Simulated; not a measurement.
# ZrTiO4: the cost of one run

Program: an electronic-structure code. PAW datasets, plane waves, zero pressure. No spin polarisation. The prototype was imposed, so other structures may be more stable.

## (1) The cell

This is the cell as the run starts from it, not yet at rest; its lengths are not the crystal's.

It is tetragonal, I-4m2 (No. 119); a = 3.860 Å, c = 9.812 Å in the conventional setting, 12.18 Å³ an atom. Zr has 6 O at 1.98–2.03 Å; Ti has 6 O at 1.98–2.03 Å; O has 2 Zr at 1.98 Å and 1 Ti at 2.03 Å; O has 2 Ti at 1.98 Å and 1 Zr at 2.03 Å.

As a file:

```cif
data_structure
_symmetry_space_group_name_H-M 'P 1'
_symmetry_Int_Tables_number 1
_cell_length_a 5.6140
_cell_length_b 5.6140
_cell_length_c 5.6140
_cell_angle_alpha 139.786
_cell_angle_beta 139.786
_cell_angle_gamma 58.179
_cell_volume 73.09
loop_
_atom_site_label
_atom_site_type_symbol
_atom_site_fract_x
_atom_site_fract_y
_atom_site_fract_z
_atom_site_occupancy
Zr1 Zr 0.00000 0.00000 0.00000 1
Ti1 Ti 0.75000 0.25000 0.50000 1
O1 O 0.95715 0.45715 0.50000 1
O2 O 0.20715 0.20715 0.00000 1
O3 O 0.54285 0.04285 0.50000 1
O4 O 0.79285 0.79285 0.00000 1
```

## (2) PBE: cell and atoms

File input.yaml:

```yaml
crystal:
  lattice:
    - [-1.9299549, 1.9299549, 4.90584624]
    - [1.9299549, -1.9299549, 4.90584624]
    - [1.9299549, 1.9299549, -4.90584624]
  atoms:
    - { symbol: Zr, position: [0.0, 0.0, 0.0] }
    - { symbol: Ti, position: [0.75, 0.25, 0.5] }
    - { symbol: O, position: [0.95715212, 0.45715212, 0.5] }
    - { symbol: O, position: [0.20715212, 0.20715212, 0.0] }
    - { symbol: O, position: [0.54284788, 0.04284788, 0.5] }
    - { symbol: O, position: [0.79284788, 0.79284788, 0.0] }
kpoints:
  mp_grid: { grid: [8, 8, 8] }
hamiltonian:
  xc: pbe
scf:
  occupations: { method: fermi_dirac, width: 0.02 }
relax:
  f_tol: 0.005
  cell: {}
```

Command:

```
dft run input.yaml --threads 2 --pin off --max-ram 29491MiB --backend cpu --events-out ev --progress --plain --runs-dir out
```

What time and memory should one allow on 2 threads of AMD EPYC 7R13 (Zen 3), shared host?

About 35 s, with a peak of 0.57 GiB.
